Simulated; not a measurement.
Computed with DFT PBE, scalar-relativistic, plane waves, PAW. Cutoff 420 eV, Γ-centred meshes of about 0.25 Å⁻¹ or finer for metals and 0.3 Å⁻¹ for insulators (2π included), Gaussian smearing. No spin polarisation.

Structures of Hf₂Bi₃O₂, relaxed with PBE:

A.

Space group P-6m2 (No. 187). a = 5.538 Å, b = 5.538 Å, c = 7.865 Å, α = 90.00°, β = 90.00°, γ = 120.00°
```tsv
atom	site	symmetry	x	y	z
Hf	1a	-6m2	0.0000	0.0000	0.0000
Hf	1b	-6m2	0.0000	0.0000	0.5000
Bi	1c	-6m2	0.3333	0.6667	0.0000
Bi	1f	-6m2	0.6667	0.3333	0.5000
Bi	1e	-6m2	0.6667	0.3333	0.0000
O	2g	3m.	0.0000	0.0000	0.2522
```

B.

Space group Cmmm (No. 65). a = 6.850 Å, b = 10.060 Å, c = 6.064 Å, α = 90.00°, β = 90.00°, γ = 90.00°
| atom | site | symmetry | x | y | z |
| --- | --- | --- | --- | --- | --- |
| Hf | 4e | ..2/m | 0.2500 | 0.2500 | 0.0000 |
| Bi | 4f | ..2/m | 0.2500 | 0.2500 | 0.5000 |
| Bi | 2b | mmm | 0.5000 | 0.0000 | 0.0000 |
| O | 4i | m2m | 0.5000 | 0.6529 | 0.0000 |

With PBE the energies per atom relative to A are: B −58 meV.

Question: What do the differences become with r2SCAN (500 eV) at these PBE geometries?

Answer: The order stays B < A.

```
cell  group  coarse PBE screen (meV/atom, to 10)  PBE, fine mesh (meV/atom)  r2SCAN at the PBE cell (meV/atom)  r2SCAN pressure (GPa)  gap PBE (eV)  gap r2SCAN (eV)
   A  P-6m2                                    0                          0                                  0                   -1.7          0.00             0.00
   B   Cmmm                                  -70                        -58                                -69                   -1.5          0.00             0.00
```

Energies count from A, gaps are read on the mesh, and pressure is positive in compression.

These runs have no spin–orbit coupling, which can matter for Bi and Hf. In P-6m2, Cmmm an odd number of electrons in the primitive cell allows no gap without spin; a larger cell or a magnetic state could open one. A magnetic state wasn't ruled out in cells without spin, among them P-6m2. Cells relaxed within their symmetry can be saddle points.

Wall-clock times with 7 atoms in the input, where recorded: r2SCAN single point (2 runs), 68 s to 1.7 min each; PBE cell relaxation (2 runs), 2.2 to 3.3 min each. They ran on one thread of Arm Neoverse V1. Launch command: `dft run input.yaml --threads 1 --pin off --max-ram 2560MiB --backend cpu --events-out ev --progress --plain --runs-dir out`. Each time covers all that its run computed. The hosts were shared, so the times are rough. The program was a development build.
